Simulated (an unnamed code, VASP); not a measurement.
## One calculation of CdTe, two programs

```
Cd Te
1.0
     4.64109    0.00000    0.00000
    -2.32054    4.01930    0.00000
     0.00000    0.00000    7.57684
Cd Te
2 2
Direct
  0.33333 0.66667 0.00000
  0.66667 0.33333 0.50000
  0.33333 0.66667 0.38500
  0.66667 0.33333 0.88500
```

The cell was built by a generator and needn't be a form met in nature.

Alike in both runs: task relaxation of cell and atoms; functional PBEsol; k mesh 9 × 9 × 4; occupations gaussian, width 0.02 eV; no spin polarisation.

|  | VASP | unnamed code |
| --- | --- | --- |
| version | VASP 6.6.1 | unnamed code |
| potentials or method | VASP PAW PBE potentials, release 64 (Cd, Te) | scalar-relativistic, plane waves, PAW |
| plane-wave cutoff (eV) | 600 | 420 |
| valence electrons in the cell | 36 | 72 |

The unnamed code gave:

| Quantity | Value |
| --- | --- |
| gap on the k mesh at the Fermi level, each at its own relaxed structure (eV) | 0.69 |
| relaxed volume (Å³/atom) | 34.18 |
| relaxed cell length with the largest relative difference (Å) | 7.516 |
| energy change over the relaxation (meV/atom) | -9 |

Problem. Which values does VASP return?

Solution. gap on the k mesh at the Fermi level, each at its own relaxed structure (eV): 0.68; relaxed volume (Å³/atom): 34.28; relaxed cell length with the largest relative difference (Å): 7.526; energy change over the relaxation (meV/atom): -9.

The two sets of potentials don't hold the same shells in valence.

Caveats: the PAW data sets were made with another functional, which shifts forces and pressure a little (VASP); spin-orbit coupling is left out, which moves the levels of the heavy elements. A hybrid or GW would open this gap; PBEsol tends to underestimate it.

Run times:

|  | VASP | unnamed code |
| --- | --- | --- |
| wall time | not given | 70 s |
| run on | 1 core | 4 threads |
| processor | AMD EPYC 9R45 (Zen 5) | Intel Xeon at 2.5 GHz (Skylake/Cascade Lake) |
| launch command | `mpirun -np 1 vasp_std > vasp.out` | `dft run input.yaml --threads 4 --pin off --max-ram 10240MiB --backend cpu --events-out ev --progress --plain --runs-dir out` |

Each run was timed once on a shared host, so it is rough. The unnamed code's time covers its whole relaxation, of 5 steps. The unnamed code was a development build.
